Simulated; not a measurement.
AlN built on the rocksalt prototype, relaxed with r2SCAN, was run in a PAW code under altered settings. All numbers are computed, without spin polarisation but where a row says otherwise.

```xyz
2
Lattice="0.0000 2.0189 2.0189 2.0189 0.0000 2.0189 2.0189 2.0189 0.0000" Properties=species:S:1:pos:R:3 pbc="T T T"
Al    0.0000    0.0000    0.0000
N     2.0189    2.0189    2.0189
```

The base run's other keys:
```yaml
kpoints:
  mp_grid: { grid: [8, 8, 8] }
hamiltonian:
  xc: pbesol
scf:
  occupations: { method: fixed }
  n_extra_bands: 4
```

It takes 6 iterations with 331 plane waves at 420 eV and 29 k points, and leaves a mean stress of +1.47 GPa. The gap over this mesh is 4.599 eV. It ran on 4 threads of Arm Neoverse N1, on a shared host.

Outcomes, with energy and stress as changes against the base:
```csv
setting,outcome,ΔF (meV/atom),Δ mean stress (GPa),gap on the mesh (eV),iterations,wall time
scf.occupations: fermi_dirac 0.5,converged,-0.7,+0.10,4.601,6,0.53 s
basis.ecutwfc: 350,"converged, warned",+35,+0.06,4.595,6,0.5 s
basis.ecutwfc: 900,converged,-2.7,+0.01,4.598,6,0.74 s
scf.occupations: cold 0.001,converged,0.0,0.00,4.599,5,0.53 s
basis.xc_grid: 1,converged,0.0,0.00,4.599,6,0.53 s
"kpoints.mp_grid.grid: [3, 3, 3]",converged,+201,+1.09,5.642,6,0.43 s
scf.mixing.preconditioner: resta,converged,0.0,0.00,4.599,6,0.52 s
crystal.symmetry.detect: false,converged,0.0,0.00,4.599,6,1.7 s
scf.mixing.beta: 0.05,converged,0.0,0.00,4.599,7,0.53 s
scf.occupations: gaussian 0.05,converged,0.0,0.00,4.599,6,0.55 s
basis.ecutwfc: 500,converged,-2.3,+0.02,4.598,6,0.59 s
scf.occupations: fermi_dirac 0.001,converged,0.0,0.00,4.599,6,0.54 s
scf.occupations: cold 1.5,converged,0.0,0.00,4.599,10,0.64 s
```
A dash marks a value that wasn't obtained or can't be compared. Stress is positive in compression. The base took 0.53 s.

- scf.occupations: fermi_dirac 0.5. The free energy moves by -0.7 meV an atom, the mean stress by +0.10 GPa and the gap on the mesh by +0.002 eV (to 4.601). The term −TS is -4.9 meV an atom. The width begins to be felt.
- basis.ecutwfc: 350. 259 plane waves in place of 331. The free energy moves by +35 meV an atom, the mean stress by +0.06 GPa and the gap on the mesh by -0.004 eV (to 4.595). The basis is too small: these are errors of the cutoff. Warned: cutoff below recommended.
- basis.ecutwfc: 900. 965 plane waves in place of 331. The free energy moves by -2.7 meV an atom, the mean stress by +0.01 GPa and the gap on the mesh by 0.000 eV (to 4.598). The base cutoff was converged to that degree.
- kpoints.mp_grid.grid: [3, 3, 3]. The free energy moves by +201 meV an atom, the mean stress by +1.09 GPa and the gap on the mesh by +1.044 eV (to 5.642). The gap changes mostly because other points are sampled; a mesh that misses a band edge overestimates it. The mesh is too coarse.

Within 1 meV an atom, 0.1 GPa and 0.005 eV of the base stay: scf.occupations: cold 0.001; basis.xc_grid: 1; scf.mixing.preconditioner: resta; crystal.symmetry.detect: false; scf.mixing.beta: 0.05; scf.occupations: gaussian 0.05; scf.occupations: fermi_dirac 0.001; scf.occupations: cold 1.5.
